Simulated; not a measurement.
## Relaxing magnesium (A15)

Theory: DFT, LDA (PW92), plane waves (420 eV) with PAW, scalar-relativistic. (PAW data from PBE, frozen cores regenerated.)

k-point mesh 5×5×5, Fermi-Dirac smearing 0.1 eV, no spin polarisation. Cell and atoms relax.

Starting structure:

```yaml
crystal:
  lattice:
    - [5.7071978321, 0.0, 0.0]
    - [0.0, 5.7071978321, 0.0]
    - [0.0, 0.0, 5.7071978321]
  atoms:
    - { symbol: Mg, position: [0.0, 0.0, 0.0] }
    - { symbol: Mg, position: [0.5, 0.5, 0.5] }
    - { symbol: Mg, position: [0.25, 0.0, 0.5] }
    - { symbol: Mg, position: [0.75, 0.0, 0.5] }
    - { symbol: Mg, position: [0.5, 0.25, 0.0] }
    - { symbol: Mg, position: [0.5, 0.75, 0.0] }
    - { symbol: Mg, position: [0.0, 0.5, 0.25] }
    - { symbol: Mg, position: [0.0, 0.5, 0.75] }
hamiltonian:
  xc: lda
  pseudopotentials:
    kind: paw
    paw:
      Mg: "pseudopotentials/Mg.paw"
basis:
  ecutwfc: 420
  fft_grid_basis: typed
kpoints:
  mp_grid: { grid: [5, 5, 5], shift: [0, 0, 0] }
magnetization:
  spin_polarized: false
scf:
  occupations: { method: fermi_dirac, width: 0.1 }
relax:
  max_steps: 60
  f_tol: 0.01
  cell: {}
```

What cell does the relaxation end in?

Pm-3n with a = 5.612 Å; 22.09 Å³ per atom against 23.24 at the start (-4.9 %).

How much energy does the relaxation gain?

6.3 meV per atom.

Path of the relaxation (the plane waves are chosen anew near the end, which can shift the energy a little):

```csv
step,E − E(final) (meV/atom),V (Å³/atom),P (GPa),max force (eV/Å)
0,6.32,23.237,-1.71,0.000
1,0.03,22.197,-0.16,0.000
2,-0.02,22.093,0.01,0.000
3,0.00,22.093,0.01,0.000
```

The run behind this (8 atoms in its input) needed 10 s of wall time on 2 threads (processor not recorded). The program was a development build.
